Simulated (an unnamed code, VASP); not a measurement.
**Two plane-wave programs on PbO**

Contents of INCAR:

```
ALGO = Normal
EDIFF = 1E-7
EDIFFG = -0.04
ENCUT = 600
GGA = PE
IBRION = 2
ISIF = 3
ISMEAR = 0
LASPH = T
LCHARG = F
LREAL = F
LWAVE = F
NELM = 80
NSW = 90
PREC = Accurate
SIGMA = 0.1
```

KPOINTS

```
k-points
0
Gamma
  6 6 6
```

Contents of POSCAR:

```
PbO
1.0
    3.4602398500      0.0000000000      0.0000000000
    0.0000000000      3.4602398500      0.0000000000
    0.0000000000      0.0000000000      3.4602398500
Pb O
1 1
Direct
    0.5000000000      0.5000000000      0.5000000000
    0.0000000000      0.0000000000      0.0000000000
```

Input for the unnamed code:

```yaml
crystal:
  lattice:
    - [3.46023985, 0.0, 0.0]
    - [0.0, 3.46023985, 0.0]
    - [0.0, 0.0, 3.46023985]
  atoms:
    - { symbol: Pb, position: [0.5, 0.5, 0.5] }
    - { symbol: O, position: [0.0, 0.0, 0.0] }
basis:
  ecutwfc: 420
kpoints:
  mp_grid: { grid: [6, 6, 6] }
hamiltonian:
  xc: pbe
scf:
  occupations: { method: gaussian, width: 0.1 }
  lower_state_search: "off"
output:
  forces: true
  stress: true
  eigenvalues: true
relax:
  adjacent_minimum: "off"
  f_tol: 0.04
  max_steps: 70
  cell: { stress_tol: 0.4 }
```

Alike in both runs: task relaxation of cell and atoms; functional PBE; k mesh 6 × 6 × 6; occupations gaussian, width 0.1 eV; no spin polarisation.

```csv
,VASP,unnamed code
version,VASP 6.6.1,unnamed code
potentials or method,"VASP PAW PBE potentials, release 64 (Pb_d, O)","scalar-relativistic, plane waves, PAW"
plane-wave cutoff (eV),600,420
valence electrons in the cell,20,20
```

```csv
,VASP,unnamed code,unnamed code less VASP
"gap on the k mesh at the Fermi level, each at its own relaxed structure (eV)",0.58,0.58,-0.001
relaxed volume (Å³/atom),16.58,16.60,+0.028
relaxed cell length with the largest relative difference (Å),3.212,3.214,+0.0018
energy change over the relaxation (meV/atom),-197,-194,+3.2
```

Caveats: the volume moved by over 15 % (VASP); spin-orbit coupling is left out, which as a rule narrows the gap of such compounds by several tenths of an eV. A k mesh can miss the band edges.

Cost of the runs:

|  | unnamed code | VASP |
| --- | --- | --- |
| wall time | 7.1 s | not given |
| run on | 1 thread | 1 core |
| processor | Intel Xeon Platinum 8259CL (Skylake/Cascade Lake) | AMD EPYC 9R45 (Zen 5) |
| launch command | `dft run input.yaml --threads 1 --pin off --max-ram 2048MiB --backend cpu --events-out ev --progress --plain --runs-dir out` | `mpirun -np 1 vasp_std > vasp.out` |

Each run was timed once on a shared host, so it is rough. The unnamed code's time covers its whole relaxation, of 7 steps. The unnamed code was a development build. These times show the scale of the cost.
